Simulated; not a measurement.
Level of theory: DFT PBE, scalar-relativistic, plane waves, PAW. Cutoff 420 eV, Γ-centred meshes of about 0.25 Å⁻¹ or finer for metals and 0.3 Å⁻¹ for insulators (2π included), Gaussian smearing. No spin polarisation.

A search over trial structures of Zr2Pb3C3 gave this relaxed cell.

```xyz
8
Lattice="2.8064 -6.1044 0.0000 2.8064 6.1044 0.0000 0.0000 0.0000 6.7347" Properties=species:S:1:pos:R:3 pbc="T T T"
Zr    0.0000    0.0000    4.9616
Zr    0.0000    0.0000    1.7731
Pb    2.8064    0.0000    0.0000
Pb    2.8064    3.6096    0.0000
Pb    2.8064   -3.6096    0.0000
C     4.1210    0.0000    3.3673
C     1.4919    0.0000    3.3673
C     2.8064    0.0000    3.3673
```

Wave vectors count in units of this cell's reciprocal vectors.

Task: Is it a true minimum?

Result: No. The phonons at Γ go imaginary, to 58i cm⁻¹ at q = (0.00, 0.00, 0.00). (Phonon run: 6×6×6 k mesh, Gaussian smearing of 0.10 eV.) With atoms moved at random and symmetry off, it falls by 194 meV/atom into P1 (No. 1). Conventional cell: a = 5.465 Å, b = 5.732 Å, c = 6.158 Å, α = 82.4°, β = 65.5°, γ = 83.5°. Zr on its first site has 1 C at 2.15 Å, 1 C at 2.29 Å, 1 C at 2.95 Å, 6 Pb at 3.17–3.42 Å, 1 Zr at 3.22 Å, 1 C at 3.41 Å, 1 Zr at 3.50 Å and 1 Pb at 3.79 Å; Zr on its second site has 2 C at 2.15–2.23 Å, 1 C at 2.86 Å, 6 Pb at 3.22–3.37 Å and 1 Zr at 3.22 Å; Pb on its first site has 4 C at 2.70–2.88 Å, 4 Zr at 3.22–3.29 Å, 2 Pb at 3.28–3.35 Å, 2 C at 3.53–3.58 Å and 2 Pb at 3.56 Å; C on its first site is surrounded by 1 C at 1.32 Å, 2 Zr at 2.15–2.23 Å, 1 C at 2.64 Å, 1 Pb at 2.70 Å, 1 C at 3.00 Å, 1 Pb at 3.29 Å and 3 Pb at 3.49–3.61 Å; 4 more sites not described.

```xyz
8
Lattice="5.4654 0.0000 0.0000 0.6505 5.6948 0.0000 2.5576 0.5291 5.5764" Properties=species:S:1:pos:R:3 pbc="T T T"
Zr    2.7094    2.0028    4.6878
Zr    6.2092    4.1301    0.8390
Pb    2.8469    0.0168    0.1113
Pb    5.1975    1.3394    2.4405
Pb    2.8146    4.9383    3.2297
C     4.4470    3.0541    5.3807
C     4.4345    3.1660    0.0973
C     5.7098    3.4008    5.5194
```

Spin–orbit coupling, which can matter for Pb, is left out. Phonons of metals hang on the k mesh and the smearing.

Wall-clock times, where recorded: PBE cell relaxation (2 runs, 8 atoms), 2.2 to 5.9 min each on one thread; PBE phonon run, 10 min on 3 threads. They ran on Intel Xeon Platinum 8488C (Sapphire Rapids). Launch command of the longest: `dft run input.yaml --threads 3 --pin off --max-ram 7680MiB --backend cpu --events-out ev --progress --plain --runs-dir out`. Each time covers all that its run computed. The hosts were shared, and the program was a development build.
